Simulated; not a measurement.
Computed with DFT PBE, scalar-relativistic, plane waves, PAW. Cutoff 420 eV, Γ-centred meshes of about 0.25 Å⁻¹ or finer for metals and 0.3 Å⁻¹ for insulators (2π included), Gaussian smearing. No spin polarisation.

This relaxed SnBi5O2 cell comes from a structure search over trial cells.

```
Sn Bi O
1.0
     5.34831   -3.42866    0.00000
     5.34831    3.42866    0.00000
    -2.74175    0.00000    6.15214
Sn Bi O
1 5 2
Direct
  0.93519 0.06481 0.50000
  0.97293 0.02707 0.00000
  0.47934 0.96341 0.48087
  0.03659 0.52066 0.51913
  0.59580 0.50847 0.80495
  0.49153 0.40420 0.19505
  0.75810 0.76574 0.75831
  0.23426 0.24190 0.24169
```

Question: Is this structure dynamically stable?

Answer: As far as tested, yes. The phonons at Γ show no imaginary mode. (Phonon run: 6×6×6 k mesh, Gaussian smearing of 0.10 eV.) After random moves of the atoms it relaxes back. Other q points weren't tested. The optical modes at Γ run from 12 to 341 cm⁻¹. Around Sn lie 8 Bi at 3.17–3.38 Å, 2 O at 3.65 Å and 2 O at 4.00 Å; around Bi on a site of symmetry 2 lie 2 O at 2.41 Å, 2 Bi at 3.36 Å, 2 Sn at 3.38 Å and 4 Bi at 3.70–3.85 Å; around Bi on a site of symmetry 1 lie 2 O at 2.39–2.47 Å, 2 Sn at 3.17–3.28 Å and 7 Bi at 3.39–3.89 Å; O is surrounded by 4 Bi at 2.39–2.47 Å, 1 Sn at 3.65 Å, 1 Bi at 3.93 Å and 1 Sn at 4.00 Å; 1 more site not described.

Spin–orbit coupling, which can matter for Bi, is left out. An odd number of electrons in the primitive cell allows no gap without spin; a larger cell or a magnetic state could open one. Phonons of metals hang on the k mesh and the smearing.

Wall-clock times, where recorded: PBE cell relaxation (8 atoms), 5.9 min on one thread; PBE phonon run, 11 min on 3 threads. They ran on Intel Xeon 6975P-C (Granite Rapids). Launch command of the longer: `dft run input.yaml --threads 3 --pin off --max-ram 7680MiB --backend cpu --events-out ev --progress --plain --runs-dir out`. The times give a sense of scale, and aren't a controlled comparison. The hosts were shared with other jobs. The program was a development build.
